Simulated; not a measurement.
Cu Kα1 powder pattern (kinematic, no thermal factors).
```csv
2θ (°),relative intensity
16.97,4
30.64,7
34.32,12
36.11,100
40.15,2
43.13,95
50.67,15
51.99,34
61.57,2
63.79,7
69.78,43
72.33,2
76.61,10
78.03,13
83.60,6
86.71,3
87.74,15
```

The pattern is computed from a structure relaxed with the program, DFT PBE, scalar-relativistic, plane waves, PAW. No spin polarisation. Its elements are Ge, Pd.

**Question.** Give the structure.

**Answer.** GePd.
Space group P4/nmm:1 (No. 129). a = 3.515 Å, b = 3.515 Å, c = 5.221 Å, α = 90.00°, β = 90.00°, γ = 90.00°
```
atom  site  symmetry       x       y       z
  Ge    2c       4mm  0.0000  0.5000  0.8342
  Pd    2c       4mm  0.0000  0.5000  0.3393
```

A pattern alone doesn't exclude other cells with like lines; this is the one computed.

It was reached by relaxing an invented guess, and it needn't be the stable form of this composition.

Time and hardware: of two of the runs behind this (inputs of 4 atoms), the shorter took 76 s of wall time and the longer 2 min, on one thread of Intel Xeon at 2.6 GHz (Ice Lake). The hosts were shared, and the program was a development build.
